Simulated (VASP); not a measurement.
# Al (Fd-3m) in VASP: a series of runs

Runs on Al. Level: PBE. Tasks: electric field gradients.

Everything below comes from runs of VASP 6.6.1. Logs are shortened: lines on timing, memory, paths and dates and some standing lists are left out, and cuts for length are marked.

## Step 1: The undisturbed crystal

Symmetry: Fd-3m, No. 227, cubic system. Conventional cell: a = 6.047 Å, b = 6.047 Å, c = 6.047 Å, α = 90.00°, β = 90.00°, γ = 90.00°. Al (site symmetry -43m) has 4 Al at 2.62 Å as nearest neighbours.

This isn't the form of Al at room conditions, which is fcc.

## Step 2: Electric field gradients, PBE (volume scaled by 1.04, crystal datasets)

INCAR reads:

```
SYSTEM = Al
PREC     = Accurate       ! precision mode
ENCUT    = 520            ! plane-wave cutoff, eV
EDIFF    = 1E-8           ! SCF threshold, eV
ISMEAR   = -1             ! smearing method
SIGMA    = 0.08           ! smearing width, eV
LREAL    = .FALSE.        ! projectors in reciprocal space
LASPH    = .TRUE.         ! aspherical terms in the spheres
NELM     = 60             ! most SCF steps
ALGO     = Fast           ! electronic algorithm
ISIF     = 2              ! what is computed and relaxed
LWAVE    = .FALSE.        ! write WAVECAR
LCHARG   = .FALSE.        ! write CHGCAR
GGA      = PE             ! functional
LEFG     = .TRUE.       
NBANDS   = 10             ! bands
```

KPOINTS reads:

```
regular mesh
0
G
  9 9 9
  0 0 0
```

POSCAR reads:

```
Al
1.0
    0.0000000000      3.0631333879      3.0631333879
    3.0631333879      0.0000000000      3.0631333879
    3.0631333879      3.0631333879      0.0000000000
Al
2
Direct
    0.0000000000      0.0000000000      0.0000000000
    0.2500000000      0.2500000000      0.2500000000
```

Potentials or basis: VASP PAW PBE potentials, release 64 (Al).

Command:

```console
cat potpaw_PBE.64/Al/POTCAR > POTCAR
mpirun -np 1 vasp_std > vasp.out
```

OUTCAR:

```text
SYSTEM = Al
   PREC = Accurate
   ENCUT = 520
   EDIFF = 1E-8
   ISMEAR = -1
   LREAL = .FALSE.
   LASPH = .TRUE.
   NELM = 60
   ISIF = 2
   GGA = PE

 ion  position               nearest neighbor table
   1  0.000  0.000  0.000-   2 2.65   2 2.65   2 2.65   2 2.65
   2  0.250  0.250  0.250-   1 2.65   1 2.65   1 2.65   1 2.65

  LATTYP: Found a face centered cubic cell.
 ALAT       =     6.1262667758

  Lattice vectors:

 A1 = (   0.0000000000,   3.0631333879,   3.0631333879)
 A2 = (   3.0631333879,   0.0000000000,   3.0631333879)
 A3 = (   3.0631333879,   3.0631333879,   0.0000000000)

Analysis of symmetry for initial positions (statically):
=====================================================================
 Subroutine PRICEL returns:
 Original cell was already a primitive cell.

 Routine SETGRP: Setting up the symmetry group for a
 face centered cubic supercell.

 Subroutine GETGRP returns: Found 48 space group operations
 (whereof 24 operations were pure point group operations)
 out of a pool of 48 trial point group operations.

The static configuration has the point symmetry T_d .
 The point group associated with its full space group is O_h .

Analysis of symmetry for dynamics (positions and initial velocities):
=====================================================================
 Subroutine PRICEL returns:
 Original cell was already a primitive cell.

 Routine SETGRP: Setting up the symmetry group for a
 face centered cubic supercell.

 Subroutine GETGRP returns: Found 48 space group operations
 (whereof 24 operations were pure point group operations)
 out of a pool of 48 trial point group operations.

The dynamic configuration has the point symmetry T_d .
 The point group associated with its full space group is O_h .

 Subroutine INISYM returns: Found 48 space group operations
 (whereof 24 operations are pure point group operations),
 and found     1 'primitive' translations

----------------------------------------------------------------------------------------

                                     Primitive cell

  volume of cell :      57.4815

  direct lattice vectors                    reciprocal lattice vectors
     0.000000000  3.063133388  3.063133388    -0.163231546  0.163231546  0.163231546
     3.063133388  0.000000000  3.063133388     0.163231546 -0.163231546  0.163231546
     3.063133388  3.063133388  0.000000000     0.163231546  0.163231546 -0.163231546

  length of vectors
     4.331924781  4.331924781  4.331924781     0.282725332  0.282725332  0.282725332

  position of ions in fractional coordinates (direct lattice)
     0.000000000  0.000000000  0.000000000
     0.250000000  0.250000000  0.250000000

  ion indices of the primitive-cell ions
   primitive index   ion index
                 1           1
                 2           2

----------------------------------------------------------------------------------------

 KPOINTS: regular mesh

Automatic generation of k-mesh.
 Grid dimensions read from file:
 generate k-points for:    9    9    9

 Generating k-lattice:

  Cartesian coordinates                     Fractional coordinates (reciprocal lattice)
    -0.018136838  0.018136838  0.018136838     0.111111111  0.000000000  0.000000000
     0.018136838 -0.018136838  0.018136838     0.000000000  0.111111111  0.000000000
     0.018136838  0.018136838 -0.018136838     0.000000000  0.000000000  0.111111111

  Length of vectors
     0.031413926  0.031413926  0.031413926

  Shift w.r.t. Gamma in fractional coordinates (k-lattice)
     0.000000000  0.000000000  0.000000000

 Subroutine IBZKPT returns following result:
 ===========================================

 Found     35 irreducible k-points:

 Following reciprocal coordinates:
            Coordinates               Weight
  0.000000  0.000000  0.000000      1.000000
  0.111111  0.000000  0.000000      8.000000
  0.222222  0.000000  0.000000      8.000000
  0.333333  0.000000  0.000000      8.000000
  0.444444  0.000000  0.000000      8.000000
  0.111111  0.111111  0.000000      6.000000
[... 16 lines left out ...]
 -0.333333  0.333333  0.000000     12.000000
  0.444444  0.444444  0.000000      6.000000
 [... further k-points ...]
   k-points           NKPTS =     35   k-points in BZ     NKDIM =     35   number of bands    NBANDS=     10
   number of dos      NEDOS =    301   number of ions     NIONS =      2
   total plane-waves  NPLWV =  32768
   dimension x,y,z NGX =    32 NGY =   32 NGZ =   32
   dimension x,y,z NGXF=    64 NGYF=   64 NGZF=   64
   ions per type =               2
   NGX,Y,Z   is equivalent  to a cutoff of  12.28, 12.28, 12.28 a.u.
   NGXF,Y,Z  is equivalent  to a cutoff of  24.56, 24.56, 24.56 a.u.
 SYSTEM =  Al
   PREC   = accura    normal or accurate (medium, high low for compatibility)
   ISTART =      0    job   : 0-new  1-cont  2-samecut
   ICHARG =      2    charge: 1-file 2-atom 10-const
   ISPIN  =      1    spin polarized calculation?
   LNONCOLLINEAR =      F non collinear calculations
   LSORBIT =      F    spin-orbit coupling
   LASPH  =      T    aspherical Exc in radial PAW
   ENCUT  =  520.0 eV  38.22 Ry    6.18 a.u.   8.05  8.05  8.05*2*pi/ulx,y,z
   NELM   =     60;   NELMIN=  2; NELMDL= -5     # of ELM steps
   EDIFF  = 0.1E-07   stopping-criterion for ELM
   LREAL  =      F    real-space projection
   EDIFFG = 0.1E-06   stopping-criterion for IOM
   NSW    =      0    number of steps for IOM
   IBRION =     -1    ionic relax: 0-MD 1-quasi-New 2-CG
   NFREE  =      0    steps in history (QN), initial steepest desc. (CG)
   ISIF   =      2    stress and relaxation
   ISYM   =      2    0-nonsym 1-usesym 2-fastsym
   POTIM  = 0.5000    time-step for ionic-motion
   TEBEG  =    0.0;   TEEND  =   0.0 temperature during run
   PSTRESS=    0.0 pullay stress
   NELECT =       6.0000    total number of electrons
   NUPDOWN=      -1.0000    fix difference up-down
   EMIN   =  10.00;   EMAX   =-10.00  energy-range for DOS
   EFERMI =   0.00;   METHOD = LEGACY
   ISMEAR =    -1;   SIGMA  =   0.08  broadening in eV -4-tet -1-fermi 0-gaus
   EFERMI_NEDOS =   21; number of points for ismear=-14 and -15
   IALGO  =     68    algorithm
   IMIX   =      4    mixing-type and parameters
     AMIX     =   0.40;   BMIX     =  1.00
     AMIX_MAG =   1.60;   BMIX_MAG =  1.00
  volume/ion in A,a.u.               =      28.74       193.95
  Fermi-wavevector in a.u.,A,eV,Ry     =   0.770814  1.456626  8.083950  0.594154
  Thomas-Fermi vector in A             =   1.872098
   LORBIT       =      0    0 simple, 1 ext, 2 COOP (PROOUT), +10 PAW based schemes
   GGA     = PE    functional components
   LHFCALC =     F    Hartree Fock is set to
   AEXX    =    0.0000 exact exchange contribution
   IVDW    =     0    specifies the selected vdW correction
   LEPSILON=     F    determine dielectric tensor
   LRPA    =     F    only Hartree local field effects (RPA)
 non-spin polarized calculation
 RMM-DIIS sequential band-by-band and
  energy-cutoff  :      520.00
  volume of cell :       57.48
 maximum number of plane-waves:      1565
   NGX = 17   NGY = 17   NGZ = 17

 number of electron       6.0000000 magnetization

 Free energy of the ion-electron system (eV)
  ---------------------------------------------------
  ext. energy  EPLUGINS =         0.00000000
  ---------------------------------------------------
  free energy    TOTEN  =        -6.00693890 eV

  energy without entropy =       -5.97206698  energy(sigma->0) =       -5.98950294

 E-fermi :   2.5487     XC(G=0):  -8.0026

 val. band max:        2.5190413007   @ k =   0.3333   0.3333   0.0000
 cond. band min:       2.5914340529   @ k =   0.3333   0.2222   0.0000
 fundamental gap:      0.0723927522
 Fermi energy:         2.5487054769

 k-point     1 :       0.0000    0.0000    0.0000
  band No.  band energies     occupation
      1      -5.1519      2.00000
      2       4.5677      0.00000
      3       4.5677      0.00000
      4       4.5677      0.00000
      5       6.4111      0.00000
      6       6.4111      0.00000
      7       6.4111      0.00000
      8       7.3076      0.00000
      9      10.1474      0.00000
     10      10.3249      0.00000
[... 287 lines left out ...]
 k-point    24 :       0.4444    0.4444    0.0000
  band No.  band energies     occupation
      1      -2.4474      2.00000
      2      -1.0425      2.00000
      3       2.2032      1.97371
      4       2.2032      1.97371
      5       4.5696      0.00000
      6       4.8537      0.00000
      7      11.9989      0.00000
      8      11.9989      0.00000
      9      13.3570      0.00000
     10      13.8227      0.00000

 [... further k-points ...]

------------------------ aborting loop because EDIFF is reached ----------------------------------------

  FORCE on cell =-STRESS in cart. coord.  units (eV):
  Direction    XX          YY          ZZ          XY          YZ          ZX
  --------------------------------------------------------------------------------------
  -------------------------------------------------------------------------------------
  Total       -0.4923707     -0.4923707     -0.4923707      0.0000000     -0.0000000      0.0000000
  in kB      -13.7238216    -13.7238216    -13.7238216      0.0000000     -0.0000000      0.0000000
  external PRESSURE =     -13.7238216 kB  Pullay stress =       0.0000000 kB

 VOLUME and BASIS-vectors are now :
 -----------------------------------------------------------------------------
  energy-cutoff  :      520.00
  volume of cell :       57.48
      direct lattice vectors                 reciprocal lattice vectors
     0.000000000  3.063133388  3.063133388    -0.163231546  0.163231546  0.163231546
     3.063133388  0.000000000  3.063133388     0.163231546 -0.163231546  0.163231546
     3.063133388  3.063133388  0.000000000     0.163231546  0.163231546 -0.163231546

 POSITION                                       TOTAL-FORCE (eV/Angst)
 -----------------------------------------------------------------------------------
      0.00000      0.00000      0.00000        -0.000000     -0.000000     -0.000000
      1.53157      1.53157      1.53157         0.000000      0.000000      0.000000
 -----------------------------------------------------------------------------------
    total drift:                               -0.000000      0.000000      0.000000

  FREE ENERGIE OF THE ION-ELECTRON SYSTEM (eV)
  ---------------------------------------------------
  free  energy   TOTEN  =        -6.0069388984 eV

  energy  without entropy=       -5.9720669788  energy(sigma->0) =       -5.98950294

 Electric field gradients (V/A^2)
---------------------------------------------------------------------
 ion       V_xx      V_yy      V_zz      V_xy      V_xz      V_yz
---------------------------------------------------------------------
   1      -0.000    -0.000     0.000     0.000     0.000     0.000
   2      -0.000     0.000     0.000     0.000     0.000     0.000
---------------------------------------------------------------------

 Electric field gradients after diagonalization (V/A^2)
 (convention: |V_zz| > |V_xx| > |V_yy|)
----------------------------------------------------------------------
 ion       V_xx      V_yy      V_zz     asymmetry (V_yy - V_xx)/ V_zz
----------------------------------------------------------------------
   1      -0.000    -0.000     0.000       0.000
   2      -0.000    -0.000     0.000       0.000
----------------------------------------------------------------------

           NMR quadrupolar parameters

 Cq : quadrupolar parameter    Cq=e*Q*V_zz/h
 eta: asymmetry parameters     (V_yy - V_xx)/ V_zz
 Q  : nuclear electric quadrupole moment in mb (millibarn)
----------------------------------------------------------------------
 ion       Cq(MHz)       eta       Q (mb)
----------------------------------------------------------------------
   1       0.000       0.000       1.000
   2       0.000       0.000       1.000
----------------------------------------------------------------------
```

Wall time 11 s (1 thread of Intel Xeon Platinum 8375C at 2.90GHz (Ice Lake), shared host); peak memory 0.17 GiB.

Results:

```
Free energy            : -6.0069 eV
Pressure               : -1.4 GPa
Band gap on the k mesh : none (metal or under the smearing width)
```

Levels at points of the mesh, in eV from the Fermi level:
```csv
k point,band 1,band 2,band 3,band 4,band 5,band 6
"(0.00, 0.00, 0.00)",-7.70,2.02,2.02,2.02,3.86,3.86
```

Electric field gradients, principal values (V/Å²):
| atom | Vxx | Vyy | Vzz |
| --- | --- | --- | --- |
| 1 Al | 0.000 | 0.000 | 0.000 |
| 2 Al | 0.000 | 0.000 | 0.000 |

(Continued in part 2 of 2.)
